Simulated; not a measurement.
This CdIn2O2 structure is the end of a relaxation. The cell was found from a proposed guess, not taken from experiment.

Level of theory: DFT PBE, scalar-relativistic, plane waves, PAW. Cutoff 420 eV, Γ-centred mesh, Gaussian smearing, no spin polarisation.

```
Cd In O
1.0
     3.38967    0.00000    0.00000
    -1.69483    2.93554    0.00000
     0.00000    0.00000    8.93373
Cd In O
1 2 2
Direct
  0.00000 0.00000 0.00000
  0.66667 0.33333 0.32424
  0.33333 0.66667 0.67576
  0.66667 0.33333 0.84685
  0.33333 0.66667 0.15315
```

Energies over the elements count from the elements' standard structures at the same level (O₂ as a molecule), with no fitted energy shifts.

Q: What space group does it have?

A: P-3m1 (No. 164). Conventional cell: a = 3.390 Å, c = 8.934 Å. Cd has 6 O at 2.39 Å; around In lie 3 O at 2.48 Å; O has 3 Cd at 2.39 Å and 3 In at 2.48 Å.

Q: How far does it lie from the elements in energy?

A: −0.78 eV/atom.

Q: Is it a metal?

A: Yes, bands cross the Fermi level on the 12×12×4 mesh, though with few states there, as in a semimetal.

The last run used a 12×12×4 mesh (in the run's order of axes) for its 5-atom cell and Gaussian smearing of 0.10 eV. Weakly bound directions are ill-defined at this level, which has no dispersion term. Symmetry constrained the relaxation, so the result can be a saddle point. Another cell of the same search, in P-3m1, lies 89 meV/atom lower, so this cell isn't the stable form at this level.

Wall times with 5 atoms in the input, where recorded: PBE single point (2 runs), 8.8 to 8.9 s each; PBE cell relaxation (3 runs), 11 s to 2 min each. They ran on one thread of Arm Neoverse V2. Launch command: `dft run input.yaml --threads 1 --pin off --max-ram 2560MiB --backend cpu --events-out ev --progress --plain --runs-dir out`. Each time covers all that its run computed. The hosts were shared, and the program was a development build.
